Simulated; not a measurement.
# TaAs: settings compared

Input:

```yaml
crystal:
  lattice:
    - [0.0, 2.574479, 2.574479]
    - [2.574479, 0.0, 2.574479]
    - [2.574479, 2.574479, 0.0]
  atoms:
    - { symbol: Ta, position: [0.0, 0.0, 0.0] }
    - { symbol: As, position: [0.5, 0.5, 0.5] }
  symmetry: { tolerance: 0.0003 }
kpoints:
  mp_grid: { grid: [6, 6, 6], shift: [0, 0, 0] }
magnetization:
  spin_polarized: false
scf:
  occupations: { method: fermi_dirac, width: 0.0716 }
hamiltonian:
  pseudopotentials: { kind: paw }
  xc: pbe
basis:
  ecutwfc: 420
output:
  forces: true
  stress: true
  eigenvalues: true
```

The command:

```bash
dft run input.yaml --threads 1 --pin off --max-ram 2560MiB --backend cpu --events-out ev --progress --plain --runs-dir out
```

Origin of the cell: a known structure type with other elements, at an estimated volume, so it need not be a known compound.

Output of this run (shortened):

```
SCF iter   1: F=—  HF=-14788.224881 eV  Δρ=6.23e-3  dr2=1.84e-2
SCF iter   2: F=—  HF=-14788.220466 eV  Δρ=3.03e-3  dr2=3.78e-3  defer=10
SCF iter   3: F=—  HF=-14788.219574 eV  Δρ=7.25e-4  dr2=1.52e-4  defer=10
SCF iter   4: F=—  HF=-14788.219490 eV  Δρ=3.35e-4  dr2=2.31e-5  defer=10
SCF iter   5: F=—  HF=-14788.219492 eV  Δρ=5.41e-5  dr2=1.20e-6  defer=10
SCF iter   6: F=-14788.219492 eV  HF=-14788.219492 eV  Δρ=9.79e-6  dr2=2.95e-8
SCF 1 converged in 6 iterations: F = -14788.219492 eV  dr2 = 2.95e-8
SCF converged after 6 iterations
Free energy (F): -14788.219492 eV
Harris-Foulkes:  -14788.219492 eV  (|F-HF|=5.68e-8)
Internal energy: -14788.180336 eV  (E = F + TS)
E sigma→0 (E₀):  -14788.199914 eV
Entropy (-TS):   -0.039156 eV (-19.578 meV/atom)
Fermi energy:    18.175475 eV
--- Per-component energies (eV) ---
  E_band       = -262.413499
  E_kinetic    = 475.109412
  E_local      = -1996.940639  (includes V_loc(G=0)·N_el)
  E_nonlocal   = -654.907012
  E_hartree    = 1041.764535
  E_xc         = -299.897408
  E_vxc        = -286.421724  (∫ρ·V_xc dr)
  E_paw        = -10233.083652  (= ΣΔE_a)
  E_vpaw       = 117.211716  (= ΣTr[D̂ρ^β])
  E_aug_tail   = 0.000136  (compensation charges beyond the density's cutoff)
  E_ewald      = -3120.225709
  E_smearing   = -0.039156  (= −TS)
  Σ components = -14788.219492   (vs F -14788.219492, Δ=0.00e0)
--- Forces (eV/Å), atoms counted from 1 ---
  atom   1  Ta    -0.000000     0.000000    -0.000000
  atom   2  As     0.000000    -0.000000     0.000000
  max |Σ_I F_I| component: 0.0 eV/Å
--- Stress (GPa, compression-positive) ---
       12.912583       0.000000       0.000000
        0.000000      12.912583       0.000000
        0.000000       0.000000      12.912583
  P = ⅓ Tr σ = 12.9126 GPa (129.126 kbar)
```

The same input was run again with these changes:

1. `kpoints.mp_grid.grid` [6, 6, 6] → [5, 5, 5]; `scf.convergence.dr2_threshold` default → 1.0e-08; `scf.algorithm` default → direct_min
2. `basis.ecutrho_ratio` default → 8; `scf.occupations.method` fermi_dirac → gaussian; `scf.occupations.width` 0.0716 → 0.3
3. `scf.mixing.algorithm` default → msr1; `scf.mixing.beta` default → 0.9; `scf.mixing.ndim` default → 8; `kpoints.mp_grid.shift` [0, 0, 0] → [0.5, 0.5, 0.5]; `basis.ecutrho_ratio` default → 4
4. `scf.algorithm` default → density_mixing; `scf.initial_density.chi_scale` default → 0.1

| run | end | SCF iterations | P (GPa) | max force component (eV/Å) | gap on mesh (eV) | moment (μB) | ΔE(σ→0) (meV/atom) |
| --- | --- | --- | --- | --- | --- | --- | --- |
| base | converged | 6 | 12.91 | 0.000 | none | – | 0 |
| 1 | converged | 5 | 12.56 | 0.000 | none | – | -32.78 |
| 2 | converged | 6 | 12.92 | 0.000 | – | – | -3.04 |
| 3 | converged | 6 | 12.18 | 0.000 | none | – | -22.13 |
| 4 | converged | 7 | 12.91 | 0.000 | none | – | 0.00 |

Energies are compared only where functional, datasets, charge and starting cell are the same.

Not properties of the system: run 1 (too coarse or loose: `kpoints.mp_grid.grid` = [5, 5, 5]), run 2 (too coarse or loose: `scf.occupations.width` = 0.3).

Caveats of the base run: no moments, though an odd count or open d shells may carry them; no spin-orbit coupling, though heavy elements are present; the k mesh is coarse if the cell is a metal.

Run 2: wide smearing.
Run 3: the k mesh keeps only part of the crystal's symmetry.

Time of the base run: 0.62 s on 1 thread of Intel(R) Xeon(R) 6975P-C (Granite Rapids) (shared host), peak memory 0.35 GiB, from the program's own first density.
